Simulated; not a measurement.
**CdCO₃: modes against the lattice constant**

These are results of DFT PBEsol, scalar-relativistic, plane waves, PAW, not measurements. Settings: 420 eV plane-wave cutoff, Γ-centred 10×10×10 mesh, Fermi-Dirac smearing of 0.15 eV. No spin polarisation. Phonons by linear response, acoustic sum rule imposed.

The cell is fixed (symmetry leaves no force on the atoms) and stands under 32.5 GPa:
```
CELL_PARAMETERS angstrom
3.33730 0.00000 0.00000
0.00000 3.33730 0.00000
0.00000 0.00000 3.33730
ATOMIC_POSITIONS crystal
Cd 0.00000 0.00000 0.00000
C 0.50000 0.50000 0.50000
O 0.50000 0.50000 0.00000
O 0.50000 0.00000 0.50000
O 0.00000 0.50000 0.50000
```

Its imaginary modes show that this cell, the ideal cubic perovskite prototype, isn't a minimum of the energy. In a metal, frequencies and elastic constants depend on the k mesh and the smearing, soft modes and shear constants most. Spin polarisation was left out, and a magnetic state may lie lower. A semilocal functional can close a gap that the real compound has.

**Question.** How do the optical zone-centre modes (counted from the lowest optical one, degenerate ones once; i marks imaginary ones) of this metal change over a = 3.337 and 3.452 Å?

**Answer.**
```tsv
a (Å)	3.337	3.452
pressure (GPa)	32.5	5.1
mode 1 (cm⁻¹)	1070i	1061i
mode 4 (cm⁻¹)	244	171
mode 7 (cm⁻¹)	271	210
mode 10 (cm⁻¹)	541	462
```

Cost: 2 runs of about 5.1 core-minutes in all, on Intel Xeon Processor @ 2.50GHz (Skylake/Cascade Lake) (shared hosts).